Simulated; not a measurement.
**GaBSb2 (ordering on zincblende): the band gap by level of theory**

All numbers come from an electronic-structure code. These are computed values for a non-magnetic cell that may be hypothetical; none is a measurement.

Structure: an ordered 8-atom cell of GaBSb2 on the zincblende lattice (R3m), at its r2SCAN minimum. The symmetry is R3m (No. 160, trigonal); conventional cell a = 4.023 Å, c = 39.854 Å, 23.28 Å³ an atom. B is surrounded by 4 Sb at 2.29–2.42 Å; B is surrounded by 4 Sb at 2.28–2.42 Å; Ga is surrounded by 4 Sb at 2.55–2.63 Å; Ga is surrounded by 4 Sb at 2.55–2.61 Å; Sb is surrounded by 4 B at 2.28–2.42 Å; Sb is surrounded by 3 B at 2.42 Å and 1 Ga at 2.63 Å; Sb is surrounded by 4 Ga at 2.55–2.61 Å; Sb is surrounded by 1 B at 2.29 Å and 3 Ga at 2.55 Å.

```cif
data_structure
_symmetry_space_group_name_H-M 'R3m:H'
_symmetry_Int_Tables_number 160
_cell_length_a 4.0231
_cell_length_b 4.0231
_cell_length_c 39.8545
_cell_angle_alpha 90.000
_cell_angle_beta 90.000
_cell_angle_gamma 120.000
_cell_volume 558.65
loop_
_atom_site_label
_atom_site_type_symbol
_atom_site_symmetry_multiplicity
_atom_site_Wyckoff_symbol
_atom_site_fract_x
_atom_site_fract_y
_atom_site_fract_z
_atom_site_occupancy
B1 B 3 a 0.66667 0.33333 0.32926 1
B2 B 3 a 0.00000 0.00000 0.25491 1
Ga1 Ga 3 a 0.33333 0.66667 0.17153 1
Ga2 Ga 3 a 0.66667 0.33333 0.07956 1
Sb1 Sb 3 a 0.00000 0.00000 0.31209 1
Sb2 Sb 3 a 0.33333 0.66667 0.23760 1
Sb3 Sb 3 a 0.66667 0.33333 0.14511 1
Sb4 Sb 3 a 0.00000 0.00000 0.05328 1
```

Band edges at fixed r2SCAN geometry:

| level | k mesh | gap (eV) | kind | edges | least direct gap (eV) | rough cost |
| --- | --- | --- | --- | --- | --- | --- |
| PBE | 8×8×8 | none (overlap 0.10) | – | – | – | 110 core-seconds |
| PBE+SOC | 8×8×8 | 0.03 | direct | Γ | 0.03 | 13 core-minutes |
| r2SCAN | 8×8×8 | none (overlap 0.15) | – | – | – | 2.9 core-minutes |
| HSE06 | 4×4×4 | 0.13 | indirect | Γ → T | 0.14 | 19 core-minutes |

All runs use a smearing of 0.02 eV.
Wave cutoffs: 420 eV, 500 eV (r2SCAN).
Costs come from shared machines and give only the order; PBE's includes the band path. The runs had 4 threads of Arm Neoverse V1 (shared host).

HSE06 gives an indirect gap of 0.13 eV, from Γ to T; the least direct gap is 0.14 eV at Γ. Least and direct gap differ so little that the kind isn't settled. PBE+SOC gives a direct gap of 0.03 eV at Γ. (With 0.02 eV of smearing so small a gap leaves both edges partly filled, and it could close between the points sampled.)

Direct and least gap lie within 0.04 eV at some levels, so the kind of gap isn't settled.

Only the levels marked +SOC include spin-orbit coupling.

Overlapping bands make a metal at that level, for which these meshes are coarse; small forces, stresses and energy differences are uncertain. A small overlap in a semilocal functional can be an artefact that a hybrid or GW lifts.

Small gaps with spin-orbit coupling can be splittings of inverted bands, not the fundamental gap; semilocal functionals often invert bands that the real crystal keeps in order.
